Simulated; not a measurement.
The calculation used DFT PBE, scalar-relativistic, plane waves, PAW. Settings: cutoff 420 eV, Γ-centred meshes spaced at most about 0.3 Å⁻¹, and about 0.25 Å⁻¹ or finer for metals (2π included), Gaussian smearing. No spin polarisation.

Temperature and zero-point effects are left out.

Question: Order these relaxed structures of La2Hf2O by energy, lowest first, with the energy over the lowest of them.
A.

```cif
data_structure
_symmetry_space_group_name_H-M 'I4/mmm'
_symmetry_Int_Tables_number 139
_cell_length_a 4.6230
_cell_length_b 4.6230
_cell_length_c 13.2138
_cell_angle_alpha 90.000
_cell_angle_beta 90.000
_cell_angle_gamma 90.000
_cell_volume 282.40
loop_
_atom_site_label
_atom_site_type_symbol
_atom_site_symmetry_multiplicity
_atom_site_Wyckoff_symbol
_atom_site_fract_x
_atom_site_fract_y
_atom_site_fract_z
_atom_site_occupancy
La1 La 4 c 0.00000 0.50000 0.00000 1
Hf1 Hf 4 d 0.00000 0.50000 0.25000 1
O1 O 2 b 0.50000 0.50000 0.00000 1
```

B.

```cif
data_structure
_symmetry_space_group_name_H-M 'P4/mmm'
_symmetry_Int_Tables_number 123
_cell_length_a 4.5420
_cell_length_b 4.5420
_cell_length_c 5.4150
_cell_angle_alpha 90.000
_cell_angle_beta 90.000
_cell_angle_gamma 90.000
_cell_volume 111.71
loop_
_atom_site_label
_atom_site_type_symbol
_atom_site_symmetry_multiplicity
_atom_site_Wyckoff_symbol
_atom_site_fract_x
_atom_site_fract_y
_atom_site_fract_z
_atom_site_occupancy
La1 La 1 a 0.00000 0.00000 0.00000 1
La2 La 1 c 0.50000 0.50000 0.00000 1
Hf1 Hf 2 e 0.00000 0.50000 0.50000 1
O1 O 1 d 0.50000 0.50000 0.50000 1
```

Answer: B (0 meV/atom), A (805 meV/atom). Forms: B P4/mmm; A I4/mmm. Counting Hf or La atoms around O (for each partner element, those within 1.25 times its shortest distance or 1.15 times the sum of covalent radii, where it is the nearest in units of that sum or under 1.3): B has O 6; A has O 4. Both come from invented guesses.

Spin–orbit coupling, which can matter for Hf, is left out. Cells relaxed within their symmetry can be saddle points. Some candidate types were left out of the draw beforehand, so a known form may be missing.
